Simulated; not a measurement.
Level of theory: DFT PBE, scalar-relativistic, plane waves, PAW. Several structures of BeB3 were relaxed, and the powder pattern of one of them was computed from 10° to 70° in 2θ (λ = 1.5406 Å; lines under 1 % are left out).

Cu Kα1 powder pattern (kinematic, no thermal factors).
```csv
2θ (°),relative intensity
16.96,62
18.99,100
23.45,61
27.52,8
33.68,1
34.30,10
34.79,5
36.66,4
37.53,3
38.53,9
39.70,2
40.32,4
44.91,1
47.32,2
47.97,3
48.86,1
49.83,5
51.92,5
53.12,2
54.27,4
56.82,4
56.96,2
59.16,3
59.32,3
59.44,3
59.83,3
61.03,10
61.59,8
62.67,1
63.37,12
64.66,4
64.98,3
65.11,4
67.08,3
67.16,2
67.41,3
69.00,2
```

Question: Which structure gives it?
1. Space group R-3c (No. 167), trigonal, a = 6.322 Å, c = 4.642 Å. Be is surrounded by 6 B at 1.94 Å; B has 2 B at 1.80 Å, 2 Be at 1.94 Å and 4 B at 2.05 Å.
2. Space group Pm (No. 6), monoclinic, a = 4.728 Å, b = 3.089 Å, c = 5.290 Å, β = 99.0°. Around Be on its first site lie 1 B at 1.81 Å and 7 B at 1.93–2.08 Å; Be on its second site is surrounded by 8 B at 1.96–2.12 Å; B on a site of symmetry 1 has 2 B at 1.53–1.56 Å, 2 B at 1.82–1.84 Å and 2 Be at 1.98–2.07 Å; 4 more sites not described.
3. Space group P-6m2 (No. 187), hexagonal, a = 3.448 Å, c = 3.406 Å. Be is surrounded by 6 B at 1.97 Å; B has 4 B at 1.72–1.73 Å and 2 Be at 1.97 Å.
4. Space group Pm-3m (No. 221), cubic, a = 2.920 Å. Be has 12 B at 2.06 Å; B is surrounded by 4 Be at 2.06 Å and 8 B at 2.06 Å.

Answer: 2. Its strongest line, at 2θ = 18.99°, has d = λ/(2 sin θ) = 4.670 Å and is the (1 0 0) reflection of the conventional Pm cell with a = 4.728 Å, b = 3.089 Å, c = 5.290 Å, β = 99.0°. The others have their strongest lines at 64.5° (1); 26.1° (3); 54.4° (4).

The cells needn't be stable.
